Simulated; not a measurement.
YTe (zincblende structure)

Method: PBE, scalar-relativistic; no spin polarisation; PAW, 420 eV, 6×6×6 k-mesh, Gaussian smearing of 0.05 eV; PAW files: the program's generated set soft_2.

```
CELL_PARAMETERS angstrom
0.00000 6.86546 6.86546
3.43273 0.00000 3.43273
3.43273 3.43273 0.00000
ATOMIC_POSITIONS crystal
Y 0.00000 0.00000 0.00000
Te 0.12500 0.25000 0.25000
Y 0.50000 0.00000 0.00000
Te 0.62500 0.25000 0.25000
```

The start was a prototype's sites filled with these elements. The Crystallography Open Database lists the compound in space group Fm-3m (rock salt), so this is a trial structure.

The cell above (space group F-43m at a tolerance of 0.05 Å) comes from a relaxation within its symmetry on a finer mesh. All atoms were then moved at random (spread 0.05 Å) and the cell was relaxed without symmetry.

Task: What does it relax into?

Result: Nothing lower is found: the energy ends 0.2 meV/atom under the undisturbed cell, though at a tolerance of 0.05 Å the end reads as R3m, so the landscape is flat or the relaxation stopped short. The test covers only distortions that fit this cell.

```
step (a selection, trial steps included)  E − E(end) (meV/atom)
                                       1                   32.6
                                       2                   33.7
                                       3                    1.3
                                       4                    0.5
                                       5                    0.0
                                       6                    0.0
```

These numbers lack spin–orbit coupling. The k-mesh is coarse, so small energy differences aren't converged.

Wall time of the runs with 4 atoms in the input, where recorded: PBE single point, 6 s; PBE cell relaxation, 2.6 min. They ran on 2 threads of Arm Neoverse V2. Launch command: `dft run input.yaml --threads 2 --pin off --max-ram 2662MiB --backend cpu --events-out ev --progress --plain --runs-dir out`. The times give a sense of scale, and aren't a controlled comparison. The hosts were shared with other jobs. The program was a development build.
